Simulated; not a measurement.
Structures of ZrSc$_{3}$: which is lowest?

Plane-wave DFT with scalar-relativistic PAW potentials, cutoff 420 eV, Γ-centred meshes chosen by cell and gap, Gaussian smearing with energies taken to zero width. Every cell was relaxed (cell and atoms) in a run of its own, within the symmetry of its start. Functional: PBE.

Relaxed structures (starts from databases or built by putting these elements on another compound's sites):
A. Pm-3m, 4 atoms in the computed cell, a = 4.571 Å; sites (symmetry × multiplicity) Zr m-3m × 1, Sc 4/mm.m × 3; start: built
B. P6_3/mmc, 8 atoms in the computed cell, a = 6.587 Å, c = 5.135 Å; sites (symmetry × multiplicity) Zr -6m2 × 2, Sc mm2 × 6; start: built
C. Pm-3n, 8 atoms in the computed cell, a = 5.805 Å; sites (symmetry × multiplicity) Zr m-3. × 2, Sc -4m.2 × 6; start: built

**Question.** Rank them by energy. Could pressure change the order?

**Answer.**
| structure | group | E − E(lowest) (meV/atom) | V (Å³/atom) | gap on mesh (eV) |
| --- | --- | --- | --- | --- |
| B | P6_3/mmc | 0.0 | 24.12 | 0.00 |
| A | Pm-3m | 31 | 23.88 | 0.00 |
| C | Pm-3n | 205 | 24.46 | 0.00 |

B is lowest, 31 meV/atom under A. The two lowest differ in volume by under 3 %, too little for a first-order estimate of what pressure does to that pair (other pairs aren't weighed here); with rigid cells even 3 % in favour of the higher one would need about 7 GPa. Other structures may lie lower than all of these, and vibrations aren't counted.

Run times: 3 timed runs behind this (PBE cell relaxation; inputs of 4 to 8 atoms) took 31 s to 1.7 min of wall time each, on one thread of Arm Neoverse V1. Launch command: `dft run input.yaml --threads 1 --pin off --max-ram 2560MiB --backend cpu --events-out ev --progress --plain --runs-dir out`. The hosts were shared with other jobs. The program was a development build.
